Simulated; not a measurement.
Computed with DFT PBE, scalar-relativistic, plane waves, PAW. All cells share a 420 eV cutoff and Γ-centred k meshes spaced at most about 0.3 Å⁻¹ (about 0.25 or finer for metals, 2π included). No spin polarisation in the final relaxations.

Energies over the elements count from the elements' standard structures at the same level (N₂ as a molecule), with no fitted energy shifts.

A relaxed structure of Sc2AlN3 has 10.63 Å³/atom, −1.548 eV/atom against the elements, a gap of 0.31 eV on its mesh:

```
CELL_PARAMETERS angstrom
-1.56241 1.56241 6.53337
1.56241 -1.56241 6.53337
1.56241 1.56241 -6.53337
ATOMIC_POSITIONS crystal
Sc 0.66242 0.66242 0.00000
Sc 0.33758 0.33758 0.00000
Al 0.00000 0.00000 0.00000
N 0.84078 0.84078 0.00000
N 0.50000 0.50000 0.00000
N 0.15922 0.15922 0.00000
```

Question: Ta takes the place of Sc on the same sites, and the cell is relaxed. What changes?

Answer: Ta2AlN3 has a = 3.043 Å, c = 13.145 Å: 10.14 Å³/atom, −0.96 eV/atom against the elements, no gap on its mesh. The volume per atom changes by -4.6 % and the formation energy by +0.59 eV/atom (from unrounded values). The gap closes. Covalent radii: Sc 1.70 Å, Ta 1.70 Å; electronegativities 1.36 and 1.50. Ta is surrounded by 6 N at 2.18–2.32 Å, 8 Ta at 2.94–3.04 Å and 4 Al at 3.14 Å; Al is surrounded by 2 N at 1.96 Å, 4 N at 2.15 Å, 4 Al at 3.04 Å and 8 Ta at 3.14 Å; around N on a site of symmetry 4mm lie 1 Al at 1.96 Å, 4 Ta at 2.18 Å and 1 Ta at 2.32 Å; N on a site of symmetry 4/mmm has 4 Al at 2.15 Å and 2 Ta at 2.29 Å.

Space group I4/mmm (No. 139). a = 3.043 Å, b = 3.043 Å, c = 13.145 Å, α = 90.00°, β = 90.00°, γ = 90.00°
```json
{"atom": "Ta", "site": "4e", "symmetry": "4mm", "x": "0.5000", "y": "0.5000", "z": "0.1740"}
{"atom": "Al", "site": "2a", "symmetry": "4/mmm", "x": "0.0000", "y": "0.0000", "z": "0.0000"}
{"atom": "N", "site": "4e", "symmetry": "4mm", "x": "0.5000", "y": "0.5000", "z": "0.3508"}
{"atom": "N", "site": "2b", "symmetry": "4/mmm", "x": "0.5000", "y": "0.5000", "z": "0.0000"}
```

The two cells were relaxed from separate starts that ended on the same group and sites; neither need be the stable form of its compound. Spin–orbit coupling, which can matter for Ta, is left out. Kohn–Sham gaps at this level usually fall short of measured ones. Cells relaxed within their symmetry can be saddle points.

Of two of the runs behind this (PBE cell relaxation; inputs of 6 atoms), the shorter needed 2.7 min of wall time and the longer 14 min, on one thread of AMD EPYC (Zen 3) or Intel Xeon at 2.5 GHz (Skylake/Cascade Lake). Launch command: `dft run input.yaml --threads 1 --pin off --max-ram 2560MiB --backend cpu --events-out ev --progress --plain --runs-dir out`. The hosts were shared, and the program was a development build.
